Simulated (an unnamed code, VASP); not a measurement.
MgTe: VASP beside the unnamed code

INCAR

```
SYSTEM = MgTe
PREC     = Accurate       ! precision mode
ENCUT    = 520            ! plane-wave cutoff, eV
EDIFF    = 1E-7           ! SCF threshold, eV
ISMEAR   = -1             ! smearing method
SIGMA    = 0.02           ! smearing width, eV
LREAL    = .FALSE.        ! projectors in reciprocal space
LASPH    = .TRUE.         ! aspherical terms in the spheres
NELM     = 100            ! most SCF steps
ALGO     = Fast           ! electronic algorithm
ISIF     = 2              ! what is computed and relaxed
LWAVE    = .FALSE.        ! write WAVECAR
LCHARG   = .FALSE.        ! write CHGCAR
GGA      = PE             ! functional
NBANDS   = 11             ! bands
```

KPOINTS

```
Automatic mesh
0
G
  8 8 8
  0 0 0
```

File POSCAR:

```
MgTe
1.0
    0.0000000000      3.2331115436      3.2331115436
    3.1399979311      0.0000000000      3.2331115436
    3.1399979311      3.2331115436      0.0000000000
Mg Te
1 1
Direct
    0.0000000000      0.0000000000      0.0000000000
    0.2500000000      0.2500000000      0.2500000000
```

Input for the unnamed code:

```yaml
crystal:
  lattice:
    - [0.0, 3.2331115436, 3.2331115436]
    - [3.1399979311, 0.0, 3.2331115436]
    - [3.1399979311, 3.2331115436, 0.0]
  atoms:
    - { symbol: Mg, position: [0.0, 0.0, 0.0] }
    - { symbol: Te, position: [0.25, 0.25, 0.25] }
kpoints:
  mp_grid: { grid: [8, 8, 8] }
  band_path:
    path:
      - [0.0, 0.0, 0.0]
      - [-0.5, -0.5, 0.0]
      - [-0.375, -0.375, 0.25]
      - [-0.375, 0.0, 0.375]
      - [0.0, 0.0, 0.5]
      - [-0.5, -0.25, 0.25]
    npoints: 1
hamiltonian:
  xc: pbe
scf:
  occupations: { method: fermi_dirac, width: 0.02 }
  n_extra_bands: 4
output:
  forces: true
  stress: true
  eigenvalues: true
```

Change from the starting cell: uniaxial_x strain -2.9%.

Alike in both runs: task single point; functional PBE; k mesh 8 × 8 × 8; occupations fermi-dirac, width 0.02 eV; no spin polarisation.

```csv
,VASP,unnamed code
version,VASP 6.6.1,unnamed code
potentials or method,"VASP PAW PBE potentials, release 64 (Mg, Te)","plane waves, PAW"
plane-wave cutoff (eV),520,420
valence electrons in the cell,8,26
```

The unnamed code gave:

```
gap on the k mesh at the Fermi level (eV)       : 2.49
pressure (GPa)                                  : 1.8
largest component of the traceless stress (GPa) : 0.24
```

**Question.** Estimate VASP's values.

**Answer.** gap on the k mesh at the Fermi level (eV): 2.48; pressure (GPa): 1.8; largest component of the traceless stress (GPa): 0.24.

The two sets of potentials don't hold the same shells in valence.

Caveats: spin-orbit coupling is left out, which moves the levels of the heavy elements. A k mesh can miss the band edges.
